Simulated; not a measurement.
Computed with DFT PBE, scalar-relativistic, plane waves, PAW. All cells share a 420 eV cutoff and Γ-centred k meshes spaced at most about 0.3 Å⁻¹ (about 0.25 or finer for metals, 2π included). No spin polarisation.

These are static total energies at zero pressure.

Problem. Order these relaxed structures of Ir₂Ru by energy, lowest first, with the energy over the lowest of them.
A.

Space group P-3m1 (No. 164). a = 2.721 Å, b = 2.721 Å, c = 6.674 Å, α = 90.00°, β = 90.00°, γ = 120.00°
```csv
atom,site,symmetry,x,y,z
Ru,1a,-3m.,0.0000,0.0000,0.0000
Ir,2d,3m.,0.3333,0.6667,0.6720
```

B.

Space group P-3m1 (No. 164). a = 2.741 Å, b = 2.741 Å, c = 13.173 Å, α = 90.00°, β = 90.00°, γ = 120.00°
| atom | site | symmetry | x | y | z |
| --- | --- | --- | --- | --- | --- |
| Ru | 2d | 3m. | 0.6667 | 0.3333 | 0.9205 |
| Ir | 2d | 3m. | 0.6667 | 0.3333 | 0.2445 |
| Ir | 2d | 3m. | 0.6667 | 0.3333 | 0.5847 |

C.

Space group P6_3/mmc (No. 194). a = 2.742 Å, b = 2.742 Å, c = 13.158 Å, α = 90.00°, β = 90.00°, γ = 120.00°
```csv
atom,site,symmetry,x,y,z
Ru,2c,-6m2,0.3333,0.6667,0.2500
Ir,4f,3m.,0.3333,0.6667,0.9141
```

Solution. A (0 meV/atom), C (11 meV/atom), B (31 meV/atom). Forms: A P-3m1; C 2H molybdenite type, P6_3/mmc; B P-3m1. Counting all near atoms (those within 1.25 times the shortest distance at each site): A has Ru 12, Ir 12; C has Ru 12, Ir 12; B has Ru 12, Ir 12. All come from invented guesses. Shaken at random and relaxed again, A came back. Shaken at random and relaxed again, C came back.

For metals, differences of a few meV/atom aren't resolved. These runs have no spin–orbit coupling, which can matter for Ir. Cells without such a test can be saddle points. Some structure types and database cells were kept out of the candidates from the start, so a known form may be missing.
